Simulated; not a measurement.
**Calculated with an electronic-structure code: Ta2S, settings compared**

Launch command:

```bash
dft run input.yaml --threads 1 --pin off --max-ram 2560MiB --backend cpu --events-out ev --progress --plain --runs-dir out
```

The input file (plane waves):

```yaml
crystal:
  lattice:
    - [0.0, 3.450485, 3.450485]
    - [3.450485, 0.0, 3.450485]
    - [3.450485, 3.450485, 0.0]
  atoms:
    - { symbol: Ta, position: [0.25, 0.25, 0.25] }
    - { symbol: Ta, position: [0.75, 0.75, 0.75] }
    - { symbol: S, position: [0.0, 0.0, 0.0] }
  symmetry: { tolerance: 0.0003 }
kpoints:
  mp_grid: { grid: [5, 5, 5], shift: [0, 0, 0] }
magnetization:
  spin_polarized: false
scf:
  occupations: { method: fermi_dirac }
hamiltonian:
  pseudopotentials: { kind: paw }
  xc: pbe
basis:
  ecutwfc: 420
output:
  forces: true
  stress: true
  eigenvalues: true
```

Origin of the cell: a known structure type with other elements, at an estimated volume, so it need not be a known compound.

The smearing width isn't typed, so it takes its default of 0.1 eV.

Output of this run (shortened):

```
SCF iter   1: F=—  HF=-20762.013467 eV  Δρ=3.55e-3  dr2=1.49e-2
SCF iter   2: F=—  HF=-20762.014106 eV  Δρ=1.99e-3  dr2=4.78e-3
SCF iter   3: F=—  HF=-20762.014685 eV  Δρ=1.98e-4  dr2=5.21e-5
SCF iter   4: F=—  HF=-20762.014693 eV  Δρ=5.08e-5  dr2=2.01e-6
SCF iter   5: F=—  HF=-20762.014694 eV  Δρ=9.54e-6  dr2=1.47e-7
SCF iter   6: F=-20762.014694 eV  HF=-20762.014694 eV  Δρ=3.33e-6  dr2=1.97e-8
SCF 1 converged in 6 iterations: F = -20762.014694 eV  dr2 = 1.97e-8
SCF converged after 6 iterations
Free energy (F): -20762.014694 eV
Harris-Foulkes:  -20762.014694 eV  (|F-HF|=3.17e-9)
Internal energy: -20761.903521 eV  (E = F + TS)
E sigma→0 (E₀):  -20761.959108 eV
Entropy (-TS):   -0.111172 eV (-37.057 meV/atom)
Fermi energy:    9.480329 eV
--- Per-component energies (eV) ---
  E_band       = -465.425060
  E_kinetic    = 812.775111
  E_local      = -1938.103282  (includes V_loc(G=0)·N_el)
  E_nonlocal   = 53.748681
  E_hartree    = 655.826047
  E_xc         = -521.958482
  E_vxc        = -479.561206  (∫ρ·V_xc dr)
  E_paw        = -17389.875275  (= ΣΔE_a)
  E_vpaw       = -225.933835  (= ΣTr[D̂ρ^β])
  E_aug_tail   = 0.000290  (compensation charges beyond the density's cutoff)
  E_ewald      = -2434.316612
  E_smearing   = -0.111172  (= −TS)
  Σ components = -20762.014694   (vs F -20762.014694, Δ=0.00e0)
--- Forces (eV/Å), atoms counted from 1 ---
  atom   1  Ta     0.000000     0.000000     0.000000
  atom   2  Ta     0.000000    -0.000000     0.000000
  atom   3  S     -0.000000     0.000000    -0.000000
  max |Σ_I F_I| component: 6.94e-18 eV/Å
--- Stress (GPa, compression-positive) ---
      -26.858988      -0.000000      -0.000000
       -0.000000     -26.858988       0.000000
        0.000000       0.000000     -26.858988
  P = ⅓ Tr σ = -26.8590 GPa (-268.590 kbar)
```

The same input was run again with these changes:

1. `hamiltonian.hubbard` default → { sites: [{ species: Ta, l: d, u_eff: 5.0 }], double_counting: fll }; `scf.occupations.method` fermi_dirac → tetrahedron; `crystal.symmetry` { tolerance: 0.0003 } → { detect: false }
2. `scf.mixing.preconditioner` default → ldos; `scf.lower_state_search` default → standard
3. `basis.xc_grid` default → 4
4. `accuracy` default → medium

```tsv
run	end	SCF iterations	P (GPa)	max force component (eV/Å)	moment (μB)	ΔE(σ→0) (meV/atom)
base	converged	6	-26.86	0.000	–	0
1	converged	11	-16.51	0.000	–	–
2	converged	6	-26.86	0.000	–	0.00
3	converged	6	-26.86	0.000	–	0.00
4	converged	6	-26.86	0.000	–	0.00
```

Energies are compared only where functional, datasets, charge and starting cell are the same.

Caveats of the base run: no moments, though an odd count or open d shells may carry them; no spin-orbit coupling, though heavy elements are present; the given cell is far from equilibrium, with atoms too close or a volume far off; the k mesh is coarse if the cell is a metal.

Run 1: forces and stress under tetrahedra may miss the slope of the energy.

Time of the base run: 1.8 s of wall time on 1 CPU thread(s) of a shared host, from the program's own first density.
